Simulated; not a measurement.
## VO2 at a changed volume — coordination and ¹⁷O quadrupole coupling

Cell: a COD entry, relaxed with PBE at fixed cell and then changed (volume scaled by 0.98, ions relaxed).

```cif
data_VO2
_symmetry_space_group_name_H-M 'Pnma'
_symmetry_Int_Tables_number 62
_cell_length_a 9.3270
_cell_length_b 2.9103
_cell_length_c 4.8572
_cell_angle_alpha 90.000
_cell_angle_beta 90.000
_cell_angle_gamma 90.000
loop_
_atom_site_label
_atom_site_type_symbol
_atom_site_symmetry_multiplicity
_atom_site_Wyckoff_symbol
_atom_site_fract_x
_atom_site_fract_y
_atom_site_fract_z
V V 4 c 0.1380 0.2500 0.0829
O5 O 4 c 0.7690 0.2500 0.1348
O9 O 4 c 0.9728 0.2500 0.7932
```

One atom of each set is listed.

The numbers come from a DFT calculation (PBE, plane waves and PAW, scalar-relativistic, collinear spin, 420 eV cutoff, Γ-centred 4×12×8 k-points, Fermi–Dirac smearing 0.05 eV). Start moments as typed (μB): 1 on each V, none on the rest.

Q(¹⁷O) = -25.58 mb.

Q: Rank these O sites by |C_Q|, smallest first.
A. O9: 3 V at 1.88–2.09 Å
B. O5: 3 V at 1.84–2.00 Å

A: A (0.638 MHz, η = 0.78), B (1.43 MHz, η = 0.16).

At O5 V_zz stands upright on the plane through its three neighbours (within 5°).

With no gap above 0.1 eV, as in a metal, the gradients converge slowly in k; expect changes of a tenth or more on a denser mesh. Semilocal functionals can leave a metal where correlation in the d or f shell opens a gap in the real compound, and that would change the values at and beside V. All moments are parallel here, as the start or the cell imposes; many such compounds order antiparallel, where fields and spin densities carried over to other atoms largely cancel. The magnetic order is the one that the run reached from its start moments, not necessarily the measured one.

Timing: the run behind this (12 atoms in its input) took 2.6 min on 4 threads of Arm Neoverse V1, with a peak memory of 1.7 GiB. The command was `dft run input.yaml --threads 4 --pin off --max-ram 8192MiB --backend cpu --events-out ev --progress --plain --runs-dir out`. The host was shared, so the time is rough. The program was a development build.
